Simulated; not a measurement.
Structure search for InGaSeS4

All numbers below come from DFT PBE, scalar-relativistic, plane waves, PAW. Settings: cutoff 420 eV, Γ-centred meshes spaced at most about 0.3 Å⁻¹, and about 0.25 Å⁻¹ or finer for metals (2π included), Gaussian smearing. No spin polarisation.

The zero of energy is the elements' standard structures at the same level; no fitted shifts are applied.

All energies are static (0 K, no zero-point motion). The comparison covers the computed candidates alone. The k mesh leaves some 4 meV/atom of noise in the energy of each metallic cell. Weakly bound directions are ill-defined at this level, which has no dispersion term (P1, P3m1), and this can change margins and order among such cells. Kohn–Sham gaps at this level usually fall short of measured ones. The reference forms of S and Se are held partly by dispersion forces, which this level lacks.

Invented guesses were relaxed alike, and ends that match in structure were merged. ΔE counts from the first row. Coordination counts S or Se atoms around Ga and In (for each partner element, those within 1.25 times its shortest distance or 1.15 times the sum of covalent radii, where it is the nearest in units of that sum or under 1.3). The ends were matched against large subsets of the Crystallography Open Database and the Materials Project, so a missing match doesn't prove that a structure is unreported.

| # | reached from | type and space group | atoms | Å³/atom | coordination | ΔE (meV/atom) | gap on mesh (eV) | in databases |
| --- | --- | --- | --- | --- | --- | --- | --- | --- |
| 1 | a relaxed cell, shaken at random and relaxed again | P1 (No. 1) | 14 | 28.9 | In 6, Ga 4 | 0 | 0.87 | no match |
| 2 | a cell proposed by chemical analogy | P3m1 (No. 156) | 7 | 28.5 | In 6, Ga 4 | 106 | 0.00 | no match |
| 3 | KCrSnS4 type (Pm) | Pm (No. 6) | 7 | 24.6 | In 6, Ga 5 | 171 | 0.00 | no match |
| 4 | InCuGeS4 type (I-4) | I-4 (No. 82) | 7 | 25.4 | In 4, Ga 4 | 199 | 0.51 | no match |
| 5 | InCuGeS4 type (I-4) | I-4 (No. 82) | 7 | 25.4 | In 4, Ga 4 | 202 | 0.33 | no match |
| 6 | a cell proposed by chemical analogy | P222 (No. 16) | 7 | 25.1 | In 4, Ga 4 | 208 | 0.00 | no match |
| 7 | a cell proposed by chemical analogy | Imma (No. 74) | 14 | 22.3 | In 6, Ga 4 | 246 | 0.00 | no match |

The lowest: Space group P1 (No. 1), triclinic, a = 3.886 Å, b = 6.710 Å, c = 15.544 Å, α = 88.6°, β = 88.0°, γ = 90.0°. In on its first site has 3 S at 2.56 Å and 3 S at 2.77–2.78 Å; around In on its second site lie 3 S at 2.56 Å and 3 S at 2.76–2.77 Å; around Ga on its first site lie 1 S at 2.23 Å and 3 Se at 2.50 Å; Se on its first site has 3 Ga at 2.50 Å; S on its first site has 1 S at 1.90 Å; 9 more sites not described. Its energy over the elements is −0.401 eV/atom. It lies below the elements, which doesn't yet make it stable against other compounds or structures. An observed structure of this formula, if there is one, may be missing.

```
In Ga Se S
1.0
     3.88607    0.00000    0.00000
     0.00115    6.70995    0.00000
     0.53262    0.37856   15.53067
In Ga Se S
2 2 2 8
Cartesian
  2.3694 1.3999 13.9813
  4.3124 4.7504 13.9649
  0.4237 0.2659 10.1200
  2.3682 3.6147 10.1157
  2.3671 1.3792 9.0016
  0.4250 4.7365 9.0077
  4.0118 6.1387 5.2937
  2.0688 4.1814 5.2182
  0.1281 6.1927 3.3964
  2.0677 4.2792 3.3229
  0.4265 6.9878 12.3479
  2.3690 3.6296 12.3427
  4.3123 2.5169 15.2124
  2.3692 5.8651 15.2080
```

The second: Space group P3m1 (No. 156), trigonal, a = 3.807 Å, c = 15.904 Å. Around In lie 3 S at 2.54 Å and 3 S at 2.75 Å; Ga has 1 S at 2.22 Å and 3 Se at 2.48 Å; around Se lie 3 Ga at 2.48 Å; S on its first site is surrounded by 1 S at 1.90 Å; 3 more sites not described. Counting S or Se atoms around Ga and In, the first and the second both have In 6, Ga 4. The first and the second both hold S–S pairs. Cells relaxed within their symmetry can be saddle points. Some structure types and database cells were kept out of the candidates from the start, so a known form may be missing.
